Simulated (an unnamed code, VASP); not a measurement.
# Cross-check of Ga2O3 (Ga2O3 (0001), 3 units) between VASP and the unnamed code, part 2 of 2

One calculation is typed for both programs; each brings its own data sets. How far apart do they land? Of the first pair: The cell is taken from a series of runs on this material, whose earlier steps may have relaxed, scaled, displaced or heated it; both programs get it as it stands.

VASP 6.6.1 and the unnamed code.

So far: The starting structure; VASP: single point, PBE, pair 1; the unnamed code: single point, PBE, pair 1.

**4. Comparison**

Known differences besides the potentials themselves: fixed occupations in the unnamed code, narrow Gaussian smearing in VASP; the cutoff is 420 eV in the unnamed code and 520 eV in VASP. Total energies have different zeros and are not compared.

The two programs side by side:

| quantity | unnamed code | VASP | difference |
| --- | --- | --- | --- |
| gap on the k mesh (eV) | 2.915 | 2.904 | +0.011 |

A gap on the mesh is an upper bound, since the band edges may lie between its points. Where the cell holds vacuum, a pressure given here is an average over it and none of the material.

**5. VASP: single point, PBE, pair 2**

With cell and atoms fixed, the geometry can't cause a difference; cores, projectors, grids and the points listed under the comparison can. This pair takes another cell of the material, with 20 atoms against 15 for the pair before.

Contents of INCAR:

```
SYSTEM = Ga2O3
PREC = Accurate
ENCUT = 520
EDIFF = 1E-06
NELM = 120
ISMEAR = 0
SIGMA = 0.01
LREAL = .FALSE.
ALGO = Normal
GGA = PE
NBANDS = 109
LORBIT = 11
LWAVE = .FALSE.
LCHARG = .FALSE.
ISIF = 2
LDIPOL = .TRUE.
IDIPOL = 3
DIPOL = 0.5 0.5 0.5
LVHAR = .TRUE.
LASPH = .TRUE.
GGA_COMPAT = .FALSE.
EFERMI = MIDGAP
NELMDL = -8
KPAR = 4
```

Contents of POSCAR:

```
Ga2O3
1.0
    4.9799999995      0.0000000000      0.0000000000
   -2.4899999998      4.3128065104      0.0000000000
    0.0000000000      0.0000000000     26.3713666667
Ga O
8 12
Direct
    0.6666666668      0.3333333334      0.3646947846
    0.3333333334      0.6666666668      0.4033086866
    0.0000000001      0.0000000001      0.4176352736
    0.6666666668      0.3333333334      0.4905061382
    0.3333333334      0.6666666668      0.5094938618
    0.0000000001      0.0000000001      0.5823647262
    0.6666666668      0.3333333334      0.5966913132
    0.3333333334      0.6666666668      0.6353052153
    0.3010687215      0.9833093473      0.3685026313
    0.0166906529      0.3177593743      0.3685026313
    0.6822406259      0.6989312787      0.3685026313
    0.0229349173      0.6659107178      0.4558256134
    0.3340892824      0.3570241996      0.4558256134
    0.6429758006      0.9770650829      0.4558256134
    0.9770650829      0.3340892824      0.5441743864
    0.6659107178      0.6429758006      0.5441743864
    0.3570241996      0.0229349173      0.5441743864
    0.6989312787      0.0166906529      0.6314973686
    0.9833093473      0.6822406259      0.6314973686
    0.3177593743      0.3010687215      0.6314973686
```

Contents of KPOINTS:

```
Automatic mesh
0
Gamma
6 6 1
0 0 0
```

Potentials, in the order of the species: Ga_d and O (PBE family, release 64).

Launch:

```sh
$ mpirun -np 4 vasp_std
```

Numbers of over 12 decimals in the logs are rounded to 6 here.

The program printed:

```text
[banner, memory and clock lines left out]
running    4 mpi-ranks, on    1 nodes
[...]
|                                                                             |
|               ----> ADVICE to this user running VASP <----                  |
|                                                                             |
|     You have a (more or less) 'large supercell' and for larger cells it     |
|     might be more efficient to use real-space projection operators.         |
|     Therefore, try LREAL= Auto in the INCAR file.                           |
|     Mind: For very accurate calculation, you might also keep the            |
|     reciprocal projection scheme (i.e. LREAL=.FALSE.).                      |
|                                                                             |

 LDA part: xc-table for (Slater+PW92), standard interpolation
 POSCAR, INCAR and KPOINTS ok, starting setup
[...]
entering main loop
       N       E                     dE             d eps       ncg     rms          rms(c)
DAV:   1     0.275470123254E+04    0.27547E+04   -0.76154E+04  1933   0.208E+03
DAV:   2     0.555900329849E+03   -0.21988E+04   -0.20923E+04  2048   0.630E+02
DAV:   3    -0.505045958140E+02   -0.60640E+03   -0.58235E+03  2304   0.259E+02
DAV:   4    -0.131073350321E+03   -0.80569E+02   -0.79578E+02  2328   0.945E+01
[...]
DAV:  28    -0.115885906391E+03   -0.51466E-05   -0.23435E-07  1207   0.410E-03    0.382E-04
DAV:  29    -0.115885908461E+03   -0.20701E-05   -0.12726E-07  1224   0.377E-03    0.183E-04
DAV:  30    -0.115885909189E+03   -0.72821E-06   -0.84589E-08  1168   0.222E-03
   1 F= -.11588591E+03 E0= -.11588591E+03  d E =0.000000E+00
```

From OUTCAR (step 5):

```text
  Total       16.3342845     16.3342845      0.8087984     -0.0000015      0.0000000      0.0000000
  in kB       46.2049755     46.2049755      2.2878572     -0.0000042      0.0000000      0.0000000
  external PRESSURE =      31.5659360 kB  Pullay stress =       0.0000000 kB

 POSITION                                       TOTAL-FORCE (eV/Angst)
 -----------------------------------------------------------------------------------
      2.49000      1.43760      9.61750         0.000000     -0.000000     -0.036041
     -0.00000      2.87520     10.63580         0.000000     -0.000000     -0.031042
      0.00000      0.00000     11.01361         0.000000     -0.000000     -0.002687
      2.49000      1.43760     12.93532         0.000000     -0.000000     -0.012527
     -0.00000      2.87520     13.43605         0.000000     -0.000000      0.012527
      0.00000      0.00000     15.35775         0.000000     -0.000000      0.002687
      2.49000      1.43760     15.73557         0.000000     -0.000000      0.031042
     -0.00000      2.87520     16.75387         0.000000     -0.000000      0.036041
     -0.94912      4.24082      9.71792        -0.003242      0.013436     -0.032603
     -0.70810      1.37043      9.71792        -0.010015     -0.009526     -0.032603
      1.65722      3.01436      9.71792         0.013257     -0.003910     -0.032603
     -1.54390      2.87194     12.02074        -0.004698      0.005438      0.004007
      0.77477      1.53978     12.02074        -0.002361     -0.006788      0.004007
      0.76913      4.21389     12.02074         0.007058      0.001349      0.004007
[...]
-----------------------------------------------------------------------------------
    total drift:                               -0.000003     -0.000006      0.000060

  FREE ENERGIE OF THE ION-ELECTRON SYSTEM (eV)
  ---------------------------------------------------
  free  energy   TOTEN  =      -115.8859091894 eV

  energy  without entropy=     -115.8859091894  energy(sigma->0) =     -115.88590919

[... 3 further parts left out ...]
[key lines of the parts left out:]
E-fermi :  -1.5164
```

**6. The unnamed code: single point, PBE, pair 2**

The same cell, functional and mesh now go to the unnamed code, which takes its cutoff from its data sets.

The cell is taken from a series of runs on this material, whose earlier steps may have relaxed, scaled, displaced or heated it; both programs get it as it stands.

Contents of input.yaml:

```yaml
crystal:
  lattice:
    - [4.9799999995, 0.0, 0.0]
    - [-2.4899999998, 4.3128065104, 0.0]
    - [0.0, 0.0, 26.3713666667]
  atoms:
    - { symbol: Ga, position: [0.6666666667, 0.3333333333, 0.3646947846] }
    - { symbol: O, position: [0.3010687213, -0.0166906529, 0.3685026313] }
    - { symbol: O, position: [0.0166906529, 0.3177593742, 0.3685026313] }
    - { symbol: O, position: [0.6822406258, 0.6989312787, 0.3685026313] }
    - { symbol: Ga, position: [0.3333333333, 0.6666666667, 0.4033086868] }
    - { symbol: Ga, position: [0.0, 0.0, 0.4176352737] }
    - { symbol: O, position: [0.0229349172, 0.6659107176, 0.4558256135] }
    - { symbol: O, position: [0.3340892824, 0.3570241995, 0.4558256135] }
    - { symbol: O, position: [0.6429758005, 0.9770650828, 0.4558256135] }
    - { symbol: Ga, position: [0.6666666667, 0.3333333333, 0.4905061383] }
    - { symbol: Ga, position: [0.3333333333, 0.6666666667, 0.5094938619] }
    - { symbol: O, position: [0.9770650828, 0.3340892823, 0.5441743865] }
    - { symbol: O, position: [0.6659107177, 0.6429758005, 0.5441743865] }
    - { symbol: O, position: [0.3570241995, 0.0229349172, 0.5441743865] }
    - { symbol: Ga, position: [0.0, 0.0, 0.5823647263] }
    - { symbol: Ga, position: [0.6666666667, 0.3333333333, 0.5966913134] }
    - { symbol: O, position: [0.6989312785, 0.0166906527, 0.6314973686] }
    - { symbol: O, position: [-0.0166906527, 0.6822406258, 0.6314973686] }
    - { symbol: O, position: [0.3177593742, 0.3010687215, 0.6314973686] }
    - { symbol: Ga, position: [0.3333333333, 0.6666666667, 0.6353052153] }
kpoints:
  mp_grid: { grid: [6, 6, 1] }
hamiltonian:
  xc: pbe
scf:
  occupations: { method: fixed }
  convergence: { dr2_threshold: 1.0e-09 }
efield:
  axis: 3
  dipole_correction: true
  ramp_position: 0.97
  ramp_width: 0.06
output:
  eigenvalues: true
  write_potential: true
  write_density: true
  volumetric_format: npy
  elf: true
```

Launch:

```sh
$ dft run input.yaml --threads 16 --pin off --max-ram 32768MiB --backend cpu --events-out ev --progress --plain --runs-dir out
```

The program printed:

```text
[...]
Crystal: 20 atoms, lattice volume = 566.398 Å³
Basis set: ecut = 420 eV, 11051 PW (Γ)
Bands: 108, of which v1, the nominal top of the filled ones, is band 88 counted from 1 (87 counted from 0)
Symmetry: 3 space group operations
k-points: 8 of 36 (time reversal used)
[...]
k-point 1: bands = [... 84 lower, -1.4664, -1.3969, -1.3663, -1.3257, 2.1064, 2.7616, 3.9665, 4.9489, ... 16 higher]
  k-point 2: bands = [... 84 lower, -1.6256, -1.5630, -1.4905, -1.4003, 3.2032, 3.4016, 4.3163, 5.1359, ... 16 higher]
  k-point 7: bands = [... 84 lower, -1.6527, -1.5727, -1.3822, -1.3822, 3.6999, 3.6999, 5.0303, 5.0303, ... 16 higher]
[key lines of the parts left out:]
SCF converged after 9 iterations
Free energy (F): -37076.818826 eV
Fermi energy:    -1.270264 eV
Dipole field:    D = -0.000000 V/Å  (p = -0.000000 e·Å, saw-weighted, corrected)
Work function:   Φ+ = 6.6345 eV   Φ− = 6.6344 eV
```

Run time: 6.7 s. Hardware: 16 threads of Arm Neoverse V1, shared host; peak memory 2.3 GiB.

**7. Differences**

Both answers:

| quantity | unnamed code | VASP | difference |
| --- | --- | --- | --- |
| gap on the k mesh (eV) | 2.734 | 2.721 | +0.012 |

A gap on the mesh is an upper bound, since the band edges may lie between its points. Where the cell holds vacuum, a pressure given here is an average over it and none of the material.

**8. The unnamed code: relaxation, PBE**

The two programs are compared at the cell with which this relaxation starts, whose forces are those of its first step. This pair takes another cell of the material, with 25 atoms against 20 for the pair before.

The structure compared here is the start of the unnamed-code relaxation; VASP solves that cell, so the two are compared at the walk's first step.

Contents of input.yaml:

```yaml
crystal:
  lattice:
    - [4.98, 0.0, 0.0]
    - [-2.49, 4.31280651, 0.0]
    - [0.0, 0.0, 28.6097]
  atoms:
    - { symbol: Ga, position: [0.66666667, 0.33333333, 0.3145786219] }
    - { symbol: O, position: [0.305, 0.0, 0.3435262632] }
    - { symbol: O, position: [0.0, 0.305, 0.3435262632] }
    - { symbol: O, position: [0.695, 0.695, 0.3435262632] }
    - { symbol: Ga, position: [0.33333333, 0.66666667, 0.3724739045] }
    - { symbol: Ga, position: [0.0, 0.0, 0.3928154903] }
    - { symbol: O, position: [0.02833333, 0.66666667, 0.4217631316] }
    - { symbol: O, position: [0.33333333, 0.36166667, 0.4217631316] }
    - { symbol: O, position: [0.63833333, 0.97166667, 0.4217631316] }
    - { symbol: Ga, position: [0.66666667, 0.33333333, 0.4507107729] }
    - { symbol: Ga, position: [0.33333333, 0.66666667, 0.4710523587] }
    - { symbol: O, position: [0.97166667, 0.33333333, 0.5] }
    - { symbol: O, position: [0.66666667, 0.63833333, 0.5] }
    - { symbol: O, position: [0.36166667, 0.02833333, 0.5] }
    - { symbol: Ga, position: [0.0, 0.0, 0.5289476413] }
    - { symbol: Ga, position: [0.66666667, 0.33333333, 0.5492892271] }
    - { symbol: O, position: [0.695, 0.0, 0.5782368684] }
    - { symbol: O, position: [0.0, 0.695, 0.5782368684] }
    - { symbol: O, position: [0.305, 0.305, 0.5782368684] }
    - { symbol: Ga, position: [0.33333333, 0.66666667, 0.6071845097] }
    - { symbol: Ga, position: [0.0, 0.0, 0.6275260955] }
    - { symbol: O, position: [0.63833333, 0.66666667, 0.6564737368] }
    - { symbol: O, position: [0.33333333, 0.97166667, 0.6564737368] }
    - { symbol: O, position: [0.02833333, 0.36166667, 0.6564737368] }
    - { symbol: Ga, position: [0.66666667, 0.33333333, 0.6854213781] }
kpoints:
  mp_grid: { grid: [6, 6, 1] }
hamiltonian:
  xc: pbe
scf:
  occupations: { method: fixed }
  convergence: { dr2_threshold: 1.0e-09 }
efield:
  axis: 3
  dipole_correction: true
  ramp_position: 0.97
  ramp_width: 0.06
relax:
  f_tol: 0.003
  max_steps: 100
output:
  write_potential: true
  write_density: true
  volumetric_format: npy
```

The program printed:

```text
[...]
Crystal: 25 atoms, lattice volume = 614.473 Å³
Basis set: ecut = 420 eV, 11993 PW (Γ), exchange–correlation on 72×72×384 points (8 copies of the dense FFT grid, shifted against one another)
Bands: 135, of which v1, the nominal top of the filled ones, is band 110 counted from 1 (109 counted from 0)
Symmetry: 3 space group operations
k-points: 8 of 36 (time reversal used)
[...]
- { symbol: O, position: [0.970894, 0.333333, 0.500000] }
    - { symbol: O, position: [0.666667, 0.637560, 0.500000] }
[...]
- { symbol: Ga, position: [0.666667, 0.333333, 0.549862] }
[...]
- { symbol: O, position: [0.308641, 0.310163, 0.580723] }
    - { symbol: Ga, position: [0.333333, 0.666667, 0.616410] }
[...]
- { symbol: O, position: [0.652041, 0.683664, 0.661329] }
    - { symbol: O, position: [0.316336, 0.968377, 0.661329] }
    - { symbol: O, position: [0.031623, 0.347959, 0.661329] }
    - { symbol: Ga, position: [0.666667, 0.333333, 0.665321] }
```

Wall time 55 s (16 threads of Arm Neoverse V1, shared host); peak memory 3.1 GiB.

**9. VASP: single point, PBE, start cell, pair 3**

The same cell, functional and mesh now go to VASP, with its own data sets.

INCAR: that of step 5 with these lines changed.

```diff
@@ -10,3 +10,3 @@
 GGA = PE
-NBANDS = 109
+NBANDS = 128
 LORBIT = 11
```

Contents of POSCAR:

```
Ga2O3
1.0
    4.9800000000      0.0000000000      0.0000000000
   -2.4900000000      4.3128065100      0.0000000000
    0.0000000000      0.0000000000     28.6097000000
Ga O
10 15
Direct
    0.6666666470      0.3333332939      0.3145786219
    0.3333333137      0.6666666272      0.3724739162
    0.9999999803      0.9999999606      0.3928154787
    0.6666666470      0.3333332939      0.4507107729
    0.3333333137      0.6666666272      0.4710523703
    0.9999999803      0.9999999606      0.5289476297
    0.6666666470      0.3333332939      0.5492892271
    0.3333333137      0.6666666272      0.6071845213
    0.9999999803      0.9999999606      0.6275260838
    0.6666666470      0.3333332939      0.6854213781
    0.3049999631      0.9999999511      0.3435262516
    0.9999999898      0.3049999528      0.3435262516
    0.6949999881      0.6949999778      0.3435262516
    0.0283333309      0.6666666367      0.4217631433
    0.3333333042      0.3616666350      0.4217631433
    0.6383333059      0.9716666100      0.4217631433
    0.9716666487      0.3333332939      0.5000000000
    0.6666666470      0.6383332956      0.5000000000
    0.3616666453      0.0283332922      0.5000000000
    0.6949999881      0.9999999511      0.5782368567
    0.9999999898      0.6949999778      0.5782368567
    0.3049999631      0.3049999528      0.5782368567
    0.6383333059      0.6666666367      0.6564737484
    0.3333333042      0.9716666100      0.6564737484
    0.0283333309      0.3616666350      0.6564737484
```

KPOINTS is that of step 5.

Launch:

```sh
$ mpirun -np 4 vasp_std
```

The program printed:

```text
[banner, memory and clock lines left out]
running    4 mpi-ranks, on    1 nodes
[...]
[... a notice as in an earlier step ...]

 LDA part: xc-table for (Slater+PW92), standard interpolation
 POSCAR, INCAR and KPOINTS ok, starting setup
[...]
entering main loop
       N       E                     dE             d eps       ncg     rms          rms(c)
DAV:   1     0.377062172980E+04    0.37706E+04   -0.94178E+04  2008   0.236E+03
DAV:   2     0.883826866055E+03   -0.28868E+04   -0.27548E+04  2008   0.752E+02
DAV:   3    -0.238364558781E+02   -0.90766E+03   -0.87465E+03  2360   0.293E+02
DAV:   4    -0.161855590567E+03   -0.13802E+03   -0.13658E+03  2272   0.115E+02
[...]
DAV:  30    -0.142338941232E+03   -0.90122E-05   -0.56873E-07  1264   0.432E-03    0.112E-03
DAV:  31    -0.142338944522E+03   -0.32896E-05   -0.23973E-07  1264   0.318E-03    0.493E-04
DAV:  32    -0.142338944899E+03   -0.37746E-06   -0.11064E-07  1256   0.186E-03
   1 F= -.14233894E+03 E0= -.14233894E+03  d E =-.129627E-58
```

OUTCAR, selected parts (step 9):

```text
  Total       11.4750247     11.4750247     -0.6034453      0.0000000      0.0000000     -0.0000000
  in kB       29.9200001     29.9200001     -1.5734244      0.0000000      0.0000000     -0.0000000
  external PRESSURE =      19.4221919 kB  Pullay stress =       0.0000000 kB

 POSITION                                       TOTAL-FORCE (eV/Angst)
 -----------------------------------------------------------------------------------
      2.49000      1.43760      9.00000         0.000000      0.000000      4.546856
      0.00000      2.87520     10.65637        -0.000000      0.000000     -0.898845
      2.49000      4.31281     11.23833        -0.000000      0.000000     -1.528108
      2.49000      1.43760     12.89470         0.000000      0.000000     -0.261400
      0.00000      2.87520     13.47667         0.000000      0.000000      0.039257
      2.49000      4.31281     15.13303         0.000000      0.000000     -0.039257
      2.49000      1.43760     15.71500         0.000000      0.000000      0.261400
      0.00000      2.87520     17.37137        -0.000000      0.000000      1.528108
      2.49000      4.31281     17.95333         0.000000      0.000000      0.898845
      2.49000      1.43760     19.60970        -0.000000      0.000000     -4.546856
     -0.97110      4.31281      9.82818         1.125767      0.500859     -1.238509
      4.22055      1.31541      9.82818        -0.996640      0.724513     -1.238509
      1.73055      2.99740      9.82818        -0.129126     -1.225372     -1.238509
     -1.51890      2.87520     12.06652         0.064585      0.154816      0.141172
[...]
-----------------------------------------------------------------------------------
    total drift:                               -0.000000      0.002950     -0.001249

  FREE ENERGIE OF THE ION-ELECTRON SYSTEM (eV)
  ---------------------------------------------------
  free  energy   TOTEN  =      -142.3389448993 eV

  energy  without entropy=     -142.3389448993  energy(sigma->0) =     -142.33894490

[... 3 further parts left out ...]
[key lines of the parts left out:]
E-fermi :  -0.5630
```

**10. Differences**

Forces on 8 of the 25 atoms, those with the largest forces and the largest differences (eV/Å; atoms numbered as in POSCAR):

| atom | unnamed code x, y, z | VASP x, y, z |
| --- | --- | --- |
| Ga1 | 0.000, 0.000, 4.629 | 0.000, 0.000, 4.547 |
| Ga9 | 0.000, 0.000, 0.861 | 0.000, 0.000, 0.899 |
| Ga10 | 0.000, 0.000, -4.629 | 0.000, 0.000, -4.547 |
| O11 | 1.152, 0.506, -1.231 | 1.126, 0.501, -1.239 |
| O12 | -1.014, 0.745, -1.231 | -0.997, 0.725, -1.239 |
| O13 | -0.138, -1.250, -1.231 | -0.129, -1.225, -1.239 |
| O24 | -0.138, 1.250, 1.231 | -0.129, 1.225, 1.239 |
| O25 | -1.014, -0.745, 1.231 | -0.997, -0.725, 1.239 |

The forces differ by 18 meV/Å r.m.s., which is 1.9 % of the r.m.s. force of 0.941 eV/Å (both taken over all components). Where the cell holds vacuum, a pressure given here is an average over it and none of the material.

**11. What came out**

```
difference in gap on the k mesh (single point, PBE, pair 1)     : 0.011 eV
difference in gap on the k mesh (single point, PBE, pair 2)     : 0.012 eV
r.m.s. force difference (single point, PBE, start cell, pair 3) : 1.9 % of the r.m.s. force
```

In words: The r.m.s. force difference is 1.9 % of the r.m.s. force (single point, PBE, start cell, pair 3), within the 3 % picked in this series as the mark of a large difference. 3 further pairs of this series are not shown here. Such differences can come from data sets, numerical settings and the points named under the comparisons, not from the functional's error against experiment.

[Lines on the potential files, build, host, timing and source positions are cut from VASP's logs without a mark.]

[Logs are printed without paths, hosts, clocks, repeated set-up lines and the standing remarks that a program may print on its own settings, such as how far it seeks lower states.]

[Hosts, paths, dates, database ids (printed as entryN), source tags and the programs' standing remarks are cut or masked in the printed files.]

[VASP runs that did not converge can be left out without a line of their own.]
